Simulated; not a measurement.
# Cu27H4C4S: the cost of one run

Computed with an electronic-structure code (DFT PBE+D3(BJ), scalar-relativistic, plane waves, PAW, and further levels as typed in the inputs, unless a step's input says otherwise).

## (1) The starting structure

Symmetry: P1, No. 1, triclinic system. Conventional cell: a = 7.669 Å, b = 7.669 Å, c = 22.174 Å, α = 90.00°, β = 90.00°, γ = 120.00°. Cu (site symmetry 1) is surrounded by 9 Cu at 2.56 Å. Only part of the 36 independent sites is listed.

Structure file:

```
Cu S C H
1.0
     7.66857    0.00000    0.00000
     3.83429    6.64118    0.00000
     0.00000    0.00000   22.17424
Cu S C H
27 1 4 4
Direct
  0.11111 0.11111 0.40588
  0.44444 0.11111 0.40588
  0.77778 0.11111 0.40588
  0.11111 0.44444 0.40588
  0.44444 0.44444 0.40588
  0.77778 0.44444 0.40588
  0.11111 0.77778 0.40588
  0.44444 0.77778 0.40588
  0.77778 0.77778 0.40588
  0.88889 0.22222 0.50000
  0.22222 0.22222 0.50000
  0.55556 0.22222 0.50000
  0.88889 0.55556 0.50000
  0.22222 0.55556 0.50000
  0.55556 0.55556 0.50000
  0.88889 0.88889 0.50000
  0.22222 0.88889 0.50000
  0.55556 0.88889 0.50000
  0.00000 0.00000 0.59412
  0.33333 0.00000 0.59412
  0.66667 0.00000 0.59412
  0.00000 0.33333 0.59412
  0.33333 0.33333 0.59412
  0.66667 0.33333 0.59412
  0.00000 0.66667 0.59412
  0.33333 0.66667 0.59412
  0.66667 0.66667 0.59412
  0.50000 0.33333 0.70461
  0.55303 0.51913 0.72303
  0.73882 0.14754 0.72303
  0.74820 0.44012 0.74269
  0.85499 0.22655 0.74269
  0.43867 0.67594 0.71850
  0.78128 0.99072 0.71850
  0.81169 0.53238 0.75652
  0.01074 0.13428 0.75652
```

## (2) Relaxing the atoms: Cu27H4C4S slab, no spin

Input file input.yaml:

```yaml
crystal:
  lattice:
    - [7.668573042, 0.0, 0.0]
    - [3.834286521, 6.6411790651, 0.0]
    - [0.0, 0.0, 22.1742424462]
  atoms:
    - { symbol: Cu, position: [0.1111111111, 0.1111111111, 0.4058763235] }
    - { symbol: Cu, position: [0.4444444444, 0.1111111111, 0.4058763235] }
    - { symbol: Cu, position: [0.7777777778, 0.1111111111, 0.4058763235] }
    - { symbol: Cu, position: [0.1111111111, 0.4444444444, 0.4058763235] }
    - { symbol: Cu, position: [0.4444444444, 0.4444444444, 0.4058763235] }
    - { symbol: Cu, position: [0.7777777778, 0.4444444444, 0.4058763235] }
    - { symbol: Cu, position: [0.1111111111, 0.7777777778, 0.4058763235] }
    - { symbol: Cu, position: [0.4444444444, 0.7777777778, 0.4058763235] }
    - { symbol: Cu, position: [0.7777777778, 0.7777777778, 0.4058763235] }
    - { symbol: Cu, position: [-0.1111111111, 0.2222222222, 0.5] }
    - { symbol: Cu, position: [0.2222222222, 0.2222222222, 0.5] }
    - { symbol: Cu, position: [0.5555555556, 0.2222222222, 0.5] }
    - { symbol: Cu, position: [-0.1111111111, 0.5555555556, 0.5] }
    - { symbol: Cu, position: [0.2222222222, 0.5555555556, 0.5] }
    - { symbol: Cu, position: [0.5555555556, 0.5555555556, 0.5] }
    - { symbol: Cu, position: [-0.1111111111, 0.8888888889, 0.5] }
    - { symbol: Cu, position: [0.2222222222, 0.8888888889, 0.5] }
    - { symbol: Cu, position: [0.5555555556, 0.8888888889, 0.5] }
    - { symbol: Cu, position: [0.0, 0.0, 0.5941236765] }
    - { symbol: Cu, position: [0.3333333333, 0.0, 0.5941236765] }
    - { symbol: Cu, position: [0.6666666667, 0.0, 0.5941236765] }
    - { symbol: Cu, position: [0.0, 0.3333333333, 0.5941236765] }
    - { symbol: Cu, position: [0.3333333333, 0.3333333333, 0.5941236765] }
    - { symbol: Cu, position: [0.6666666667, 0.3333333333, 0.5941236765] }
    - { symbol: Cu, position: [0.0, 0.6666666667, 0.5941236765] }
    - { symbol: Cu, position: [0.3333333333, 0.6666666667, 0.5941236765] }
    - { symbol: Cu, position: [0.6666666667, 0.6666666667, 0.5941236765] }
    - { symbol: S, position: [0.5, 0.3333333333, 0.7046122312] }
    - { symbol: C, position: [0.5530251842, 0.5191250411, 0.7230331143] }
    - { symbol: C, position: [0.7388168919, 0.1475416256, 0.7230331143] }
    - { symbol: C, position: [0.7482032627, 0.4401175343, 0.7426852397] }
    - { symbol: C, position: [0.8549874637, 0.2265491324, 0.7426852397] }
    - { symbol: H, position: [0.4386678343, 0.6759446344, 0.7184951417] }
    - { symbol: H, position: [0.7812791353, -0.0092779677, 0.7184951417] }
    - { symbol: H, position: [0.8116929582, 0.5323844336, 0.7565239237] }
    - { symbol: H, position: [1.0107440584, 0.1342822331, 0.7565239237] }
scf:
  occupations: { method: gaussian, width: 0.1 }
output:
  forces: true
  write_density: true
  write_potential: true
  elf: true
  volumetric_format: npy
hamiltonian:
  xc: pbe
  dispersion: d3bj
kpoints:
  mp_grid: { grid: [4, 4, 1] }
efield:
  axis: 3
  dipole_correction: true
relax:
  f_tol: 0.01
  max_steps: 70
  constraints: [{ sites: [0, 1, 2, 3, 4, 5, 6, 7, 8] }, { site: 27, fix: xy }]
```

On the command line:

```
$ dft run input.yaml --threads 8 --pin off --max-ram 16384MiB --backend cpu --events-out ev --progress --plain --runs-dir out
```

What time and memory should one allow on 8 threads of Intel Xeon Platinum 8488C (Sapphire Rapids), shared host?

About 15 min, with a peak of 13 GiB.
